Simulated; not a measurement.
**LaSb (WC-type structure)**

The computed numbers are results of r²SCAN, scalar-relativistic (no spin polarisation) in a plane-wave PAW code at 500 eV, Γ-centred 10×10×8 mesh, 0.05 eV Gaussian smearing; PAW files: the program's generated set soft_2.

```
CELL_PARAMETERS angstrom
4.48698 0.00000 0.00000
-2.24349 3.88584 0.00000
0.00000 0.00000 4.12561
ATOMIC_POSITIONS crystal
La 0.00000 0.00000 0.00000
Sb 0.66667 0.33333 0.50000
```

The start was a prototype's sites filled with these elements. The Crystallography Open Database lists the compound in space group Fm-3m (rock salt), so this is a trial structure.

The cell above was scaled in volume, and shape and atoms were relaxed at each volume within its symmetry. Energies are counted from the cell above.

Cell and atoms are those of this level's equilibrium.

| V (Å³/atom) | ΔE (meV/atom) | P (GPa) |
| --- | --- | --- |
| 34.53 | 9.8 | 2.3 |
| 35.25 | ? | ? |
| 35.97 | 0.0 | 0.0 |
| 36.69 | 2.2 | -1.0 |
| 37.41 | 8.6 | -1.8 |
| 38.48 | 25.1 | -3.0 |

Problem. Fill in the withheld row.

Solution. ΔE (meV/atom): 2.4, P (GPa): 1.1.

Problem. What do the points give for the equilibrium volume, the bulk modulus and its pressure derivative (third-order Birch–Murnaghan)?

Solution. V0 = 35.96 Å³/atom, B0 = 51 GPa, B0′ = 4.0.

B0·V0 = 51.1 GPa × 35.96 Å³ = 11.46 eV/atom sets the scale: near the minimum ΔE ≈ ½ B0 V0 x², with x = V/V0 − 1, and a pressure of 0.5 GPa squeezes the volume by about 1 %. At the ends of the curve: x = −4.0 % predicts 9.1 meV/atom and the run gives 9.8; x = +7.0 % predicts 28.1 meV/atom and the run gives 25.1. The lopsidedness is anharmonic: atoms resist being pushed together more than being pulled apart.

These numbers lack spin–orbit coupling. The run is a metal.

Wall times with 2 atoms in the input, where recorded: r2SCAN fixed-volume relaxation (5 runs), 30 to 37 s each; r2SCAN single point, 39 s. They ran on 2 threads of Arm Neoverse V2. Launch command: `dft run input.yaml --threads 2 --pin off --max-ram 2662MiB --backend cpu --events-out ev --progress --plain --runs-dir out`. This isn't a like-for-like benchmark. The hosts were shared with other jobs. The program was a development build.
